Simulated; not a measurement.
All numbers below come from an electronic-structure code, DFT PBE, scalar-relativistic, plane waves, PAW. Settings of the last relaxation (3-atom cell): 420 eV, 9×9×4 k points, Gaussian smearing of 0.02 eV, no spin polarisation.

Formation energies are uncorrected and refer to the elements' standard structures at the same level (F₂ as a molecule).

Q: Give a relaxed trial structure of a hexagonal wide-gap insulator with formula MgF2, with a gap near 5.5 eV, a formation energy near −3.11 eV/atom and a density near 2.3 g/cm³, in a cell of 3 atoms.

A: MgF2, space group P-6m2 (No. 187). Around Mg lie 6 F at 2.07 Å; around F lie 3 Mg at 2.07 Å and 1 F at 2.28 Å.

```
CELL_PARAMETERS angstrom
2.98525 0.00000 0.00000
-1.49262 2.58530 0.00000
0.00000 0.00000 5.83220
ATOMIC_POSITIONS crystal
Mg 0.00000 0.00000 0.00000
F 0.33333 0.66667 0.19512
F 0.33333 0.66667 0.80488
```

The volume per atom is 15.0 Å³, the density is 2.3 g/cm³ and the energy over the elements is −3.107 eV/atom. The gap on the 9×9×4 mesh of the 3-atom cell is 5.50 eV.

The cell was found from a structure generator's guess, not taken from experiment. The answer needn't be unique; the calculation gave this one.

No dispersion correction is applied, so the spacing and binding between layers, chains or molecules are poorly described. Kohn–Sham gaps at this level usually fall short of measured ones. Symmetry constrained the relaxation, so the result can be a saddle point.

Wall-clock times with 3 atoms in the input, where recorded: PBE single point, 1.4 s; PBE cell relaxation (3 runs), 2.6 to 43 s each. They ran on one thread of Intel Xeon 6975P-C (Granite Rapids). Launch command: `dft run input.yaml --threads 1 --pin off --max-ram 2048MiB --backend cpu --events-out ev --progress --plain --runs-dir out`. This isn't a like-for-like benchmark. The hosts were shared, so the times are rough. The program was a development build.
